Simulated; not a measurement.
Computed with an electronic-structure code, DFT PBE, scalar-relativistic, plane waves, PAW. All cells share a 420 eV cutoff and Γ-centred k meshes spaced about 0.3 Å⁻¹ or finer (0.25 for metals, 2π included). These runs have no spin polarisation.

All energies are static (0 K, no zero-point motion).

Compare these two cells of TiSnS₄, each relaxed at this level.

A.

```
CELL_PARAMETERS angstrom
4.19850 -4.26123 0.00000
4.19850 4.26123 0.00000
0.00000 0.00000 3.67619
ATOMIC_POSITIONS crystal
Ti 0.50000 0.50000 0.50000
Sn 0.00000 0.00000 0.00000
S 0.68414 0.31586 0.00000
S 0.20420 0.20420 0.50000
S 0.79580 0.79580 0.50000
S 0.31586 0.68414 0.00000
```

B.

```
CELL_PARAMETERS angstrom
6.30819 0.00000 0.00000
0.00000 3.55431 0.00000
-0.19966 0.00000 6.74436
ATOMIC_POSITIONS crystal
Ti 0.00000 0.00000 0.00000
Sn 0.50000 0.50000 0.00000
S 0.31559 0.00000 0.78501
S 0.68441 0.00000 0.21499
S 0.15519 0.50000 0.20902
S 0.84481 0.50000 0.79098
```

Question: Which would you expect to be lower, and how large is the difference?

Answer: B is lower, by 96 meV/atom. A has Ti and Sn ordered on rutile sites, space group Cmmm (No. 65), 21.9 Å³/atom and no gap on its mesh; B has Ti and Sn ordered on cadmium iodide sites, space group P2/m (No. 10), 25.2 Å³/atom and no gap. In A, Ti is surrounded by 6 S at 2.42–2.48 Å; Sn has 4 S at 2.51 Å and 2 S at 2.69 Å; S on a site of symmetry m2m has 2 Ti at 2.42 Å and 1 Sn at 2.69 Å; 1 more site not described. In B, around Ti lie 6 S at 2.45–2.50 Å; Sn has 6 S at 2.55–2.63 Å; S on its first site has 1 Ti at 2.50 Å and 2 Sn at 2.55 Å; 1 more site not described. Both come from trial cells of a structure search, whose lowest cell (P-3m1, 24.9 Å³/atom) lies 40 meV/atom below the lower of the two.

No dispersion correction is applied, so the spacing and binding between layers, chains or molecules are poorly described (P2/m), and this can change margins and order among such cells. The zero gap of Cmmm, P2/m may come from the functional, which often closes small gaps. Trial moments fell under 0.15 μB along the way in Cmmm and P2/m; another start might hold them. Cells relaxed within their symmetry can be saddle points. Some structure types and database cells were kept out of the candidates from the start, so a known form may be missing.

Time and hardware: 5 of the runs behind this (PBE cell relaxation; inputs of 6 atoms) took 18 s to 2 min of wall time each (median 75 s), on one thread of Intel Xeon Platinum 8488C (Sapphire Rapids). Launch command: `dft run input.yaml --threads 1 --pin off --max-ram 2560MiB --backend cpu --events-out ev --progress --plain --runs-dir out`. The hosts were shared with other jobs. The program was a development build.
